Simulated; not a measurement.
# ZrBi in the NiAs-type structure

The computed numbers are results of PBEsol, scalar-relativistic (no spin polarisation) in a plane-wave PAW code at 420 eV, Γ-centred 8×8×6 mesh, 0.05 eV Gaussian smearing; PAW files: the program's generated set soft_2.

```
CELL_PARAMETERS angstrom
4.24653 0.00000 0.00000
-2.12327 3.67761 0.00000
0.00000 0.00000 6.77509
ATOMIC_POSITIONS crystal
Zr 0.00000 0.00000 0.00000
Zr 0.00000 0.00000 0.50000
Bi 0.33333 0.66667 0.25000
Bi 0.66667 0.33333 0.75000
```

The start was a prototype's sites filled with these elements. The Crystallography Open Database lists the compound in space group Cmcm, so this is a trial structure.

The cell above was scaled in volume, and shape and atoms were relaxed at each volume within its symmetry. Energies are counted from the cell above.

Cell and atoms are those of this level's equilibrium.

```tsv
V (Å³/atom)	ΔE (meV/atom)	P (GPa)
25.39	12.1	3.8
25.92	2.9	1.8
26.45	0.0	0.0
26.98	2.7	-1.6
27.51	10.6	-3.1
```

Problem. What do the points give for the equilibrium volume, the bulk modulus and its pressure derivative (third-order Birch–Murnaghan)?

Solution. V0 = 26.45 Å³/atom, B0 = 86 GPa, B0′ = 4.1.

B0·V0 = 85.9 GPa × 26.45 Å³ = 14.17 eV/atom sets the scale: near the minimum ΔE ≈ ½ B0 V0 x², with x = V/V0 − 1, and a pressure of 0.9 GPa squeezes the volume by about 1 %. At the ends of the curve: x = −4.0 % predicts 11.3 meV/atom and the run gives 12.1; x = +4.0 % predicts 11.4 meV/atom and the run gives 10.6. The lopsidedness is anharmonic: atoms resist being pushed together more than being pulled apart.

These numbers lack spin–orbit coupling. The run is a metal.

Wall-clock times with 4 atoms in the input, where recorded: PBEsol fixed-volume relaxation (4 runs), 13 to 16 s each; PBEsol single point, 23 s. They ran on 4 threads of Arm Neoverse N1. Launch command: `dft run input.yaml --threads 4 --pin off --max-ram 4096MiB --backend cpu --events-out ev --progress --plain --runs-dir out`. The times give a sense of scale, and aren't a controlled comparison. The hosts were shared, and the program was a development build.
